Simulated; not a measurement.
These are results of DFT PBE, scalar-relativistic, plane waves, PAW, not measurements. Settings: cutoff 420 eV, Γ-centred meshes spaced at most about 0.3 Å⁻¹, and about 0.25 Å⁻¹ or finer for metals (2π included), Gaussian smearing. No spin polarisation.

Temperature and zero-point effects are left out.

Compare these two cells of La2NbO5, each relaxed at this level.

A.

```yaml
crystal:
  lattice:
    - [-4.51564, 4.51564, 3.09731]
    - [4.51564, -4.51564, 3.09731]
    - [4.51564, 4.51564, -3.09731]
  atoms:
    - { symbol: La, position: [0.17472, 0.38855, 0.56327] }
    - { symbol: La, position: [0.38855, 0.82528, 0.21382] }
    - { symbol: La, position: [0.61145, 0.17472, 0.78618] }
    - { symbol: La, position: [0.82528, 0.61145, 0.43673] }
    - { symbol: Nb, position: [0.77435, 0.77435, 0.00000] }
    - { symbol: Nb, position: [0.22565, 0.22565, 0.00000] }
    - { symbol: O, position: [0.63372, 0.53666, 0.71578] }
    - { symbol: O, position: [0.82088, 0.91794, 0.28422] }
    - { symbol: O, position: [0.91794, 0.63372, 0.09706] }
    - { symbol: O, position: [0.53666, 0.82088, 0.90294] }
    - { symbol: O, position: [0.17912, 0.08206, 0.71578] }
    - { symbol: O, position: [0.36629, 0.46334, 0.28422] }
    - { symbol: O, position: [0.46334, 0.17912, 0.09706] }
    - { symbol: O, position: [0.08206, 0.36629, 0.90294] }
    - { symbol: O, position: [0.75000, 0.25000, 0.50000] }
    - { symbol: O, position: [0.25000, 0.75000, 0.50000] }
```

B.

```yaml
crystal:
  lattice:
    - [-2.00621, 2.00621, 7.08137]
    - [2.00621, -2.00621, 7.08137]
    - [2.00621, 2.00621, -7.08137]
  atoms:
    - { symbol: La, position: [0.34036, 0.34036, 0.00000] }
    - { symbol: La, position: [0.65964, 0.65964, 0.00000] }
    - { symbol: Nb, position: [0.00000, 0.00000, 0.00000] }
    - { symbol: O, position: [0.99507, 0.49507, 0.50000] }
    - { symbol: O, position: [0.50493, 0.00493, 0.50000] }
    - { symbol: O, position: [0.13906, 0.13906, 0.00000] }
    - { symbol: O, position: [0.86094, 0.86094, 0.00000] }
    - { symbol: O, position: [0.25000, 0.75000, 0.50000] }
```

Question: Which form is favoured at zero pressure, and by what margin per atom?

Answer: A is lower, by 227 meV/atom. A has space group I4/m (No. 87), 15.8 Å³/atom and a gap of 1.67 eV on its mesh; B has space group I-4m2 (No. 119), 14.3 Å³/atom and no gap. Counting O atoms around La and Nb (those within 1.25 times the shortest such distance or 1.15 times the sum of covalent radii, 1.27 where that leaves under three; a plus sign parts nearer from farther groups), A has La 8, Nb 4 and B has La 2+9, Nb 6. The lower one is the more open, so pressure narrows the difference. In A, La has 8 O at 2.43–2.62 Å and 2 Nb at 3.54 Å; Nb has 4 O at 1.94 Å, 1 Nb at 2.80 Å, 1 Nb at 3.40 Å and 4 La at 3.54 Å; around O on a site of symmetry 1 lie 1 Nb at 1.94 Å, 3 La at 2.57–2.62 Å and 5 O at 2.71–3.03 Å; 1 more site not described. In B, around La lie 2 O at 2.38 Å, 9 O at 2.85–3.08 Å and 4 Nb at 3.63 Å; Nb is surrounded by 6 O at 1.97–2.01 Å and 8 La at 3.63 Å; O on a site of symmetry 2mm is surrounded by 2 Nb at 2.01 Å, 8 O at 2.76–2.86 Å and 4 La at 2.97–3.08 Å; 2 more sites not described. Both come from invented guesses.

Kohn–Sham gaps at this level usually fall short of measured ones. In I-4m2 an odd number of electrons in the primitive cell allows no gap without spin; a larger cell or a magnetic state could open one. A magnetic state wasn't ruled out in cells without spin, among them I-4m2. Cells relaxed within their symmetry can be saddle points.
